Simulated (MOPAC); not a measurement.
Settings test, MOPAC on InGaN$_{2}$

Simulated with MOPAC 23.2.5. This is a test of settings. The cell was built from a prototype and was relaxed with r2SCAN in plane waves (unnamed code). It may be hypothetical. All runs are without spin polarisation.

The symmetry is P-4m2 (No. 115, tetragonal); conventional cell a = 3.340 Å, c = 4.792 Å, 13.36 Å³ an atom. Ga is surrounded by 4 N at 1.97 Å; N is surrounded by 2 Ga at 1.97 Å and 2 In at 2.14 Å; In is surrounded by 4 N at 2.14 Å.

The base run uses PM7 on a cluster of 72 atoms.

```
PM7 1SCF GRADIENTS AUX(PRECISION=6) THREADS=1
crystal as a cluster of 3x3x2 conventional cells

Ga 0.000000 1 0.000000 1 0.000000 1
N 0.000000 1 1.670003 1 1.053628 1
In 1.670003 1 1.670003 1 2.395890 1
N 1.670003 1 0.000000 1 3.738152 1
Ga 0.000000 1 0.000000 1 4.791779 1
N 0.000000 1 1.670003 1 5.845407 1
In 1.670003 1 1.670003 1 7.187669 1
N 1.670003 1 0.000000 1 8.529931 1
Ga 0.000000 1 3.340006 1 0.000000 1
N 0.000000 1 5.010009 1 1.053628 1
In 1.670003 1 5.010009 1 2.395890 1
N 1.670003 1 3.340006 1 3.738152 1
Ga 0.000000 1 3.340006 1 4.791779 1
N 0.000000 1 5.010009 1 5.845407 1
In 1.670003 1 5.010009 1 7.187669 1
N 1.670003 1 3.340006 1 8.529931 1
Ga 0.000000 1 6.680011 1 0.000000 1
N 0.000000 1 8.350014 1 1.053628 1
In 1.670003 1 8.350014 1 2.395890 1
N 1.670003 1 6.680011 1 3.738152 1
Ga 0.000000 1 6.680011 1 4.791779 1
N 0.000000 1 8.350014 1 5.845407 1
In 1.670003 1 8.350014 1 7.187669 1
[... 35 lines left out ...]
In 8.350014 1 5.010009 1 2.395890 1
N 8.350014 1 3.340006 1 3.738152 1
Ga 6.680011 1 3.340006 1 4.791779 1
N 6.680011 1 5.010009 1 5.845407 1
In 8.350014 1 5.010009 1 7.187669 1
N 8.350014 1 3.340006 1 8.529931 1
Ga 6.680011 1 6.680011 1 0.000000 1
N 6.680011 1 8.350014 1 1.053628 1
In 8.350014 1 8.350014 1 2.395890 1
N 8.350014 1 6.680011 1 3.738152 1
Ga 6.680011 1 6.680011 1 4.791779 1
N 6.680011 1 8.350014 1 5.845407 1
In 8.350014 1 8.350014 1 7.187669 1
N 8.350014 1 6.680011 1 8.529931 1
Tv 10.020017 1 0.000000 1 0.000000 1
Tv 0.000000 1 10.020017 1 0.000000 1
Tv 0.000000 1 0.000000 1 9.583559 1
```

Command: `mopac run.mop`. It took 2.6 s on 1 thread of Arm Neoverse V2 (shared host), peak memory 0.025 GiB.

It converged with a gap of 6.52 eV. MOPAC's gap is a Hartree-Fock orbital gap, usually far wider than a measured one, and its energy is the heat of formation.

Each further run moved one setting: method (Hamiltonian); CUTOFP (reach of the lattice sums in Å); cluster (size of the cluster in conventional cells). Changes are from the base run, which isn't itself converged in every setting; energies of another Hamiltonian, functional, basis or charge aren't compared.

```csv
setting,how it ended,gap change (eV),energy change (meV/atom),time (s)
method = RM1,refused,–,–,0.04
method = AM1,converged,-0.29,–,3.9
method = PM6-ORG,refused,–,–,0.04
CUTOFP = 10,converged,-0.02,15.4,0.85
method = PM8 (poor on purpose),refused,–,–,0.04
cluster = 1x1x1 (poor on purpose),refused,–,–,0.04
```

With method = RM1 nothing was computed: the Hamiltonian has no parameters for an element here. With method = PM6-ORG nothing was computed: the Hamiltonian has no parameters for an element here. With method = PM8 nothing was computed: the Hamiltonian has no parameters for an element here. With cluster = 1x1x1 nothing was computed: the program stopped at its input check.

The end of the log, shortened, for method = RM1:

```
  N: (RM1): G.B. ROCHA, R.O. FREIRE, A.M.SIMAS, J.J.P. STEWART, J. COMP. CHEM. 27, 1101 (2006)
 DATA ARE NOT AVAILABLE FOR ELEMENT NO. 31
 DATA ARE NOT AVAILABLE FOR ELEMENT NO. 49
          SOME ELEMENTS HAVE BEEN SPECIFIED FOR WHICH
          NO PARAMETERS ARE AVAILABLE.  CALCULATION STOPPED.
          Parameters for some elements are missing
           Empirical Formula: N36 Ga18 In18  =    72 atoms
 *     Error and normal termination messages reported in this calculation     *
 * Parameters for some elements are missing                                   *
 * JOB ENDED NORMALLY                                                         *
 TOTAL JOB TIME:             0.00 SECONDS
 == MOPAC DONE ==
```

Spin-orbit coupling is left out, which matters wherever the heavy atoms make up the band edges.
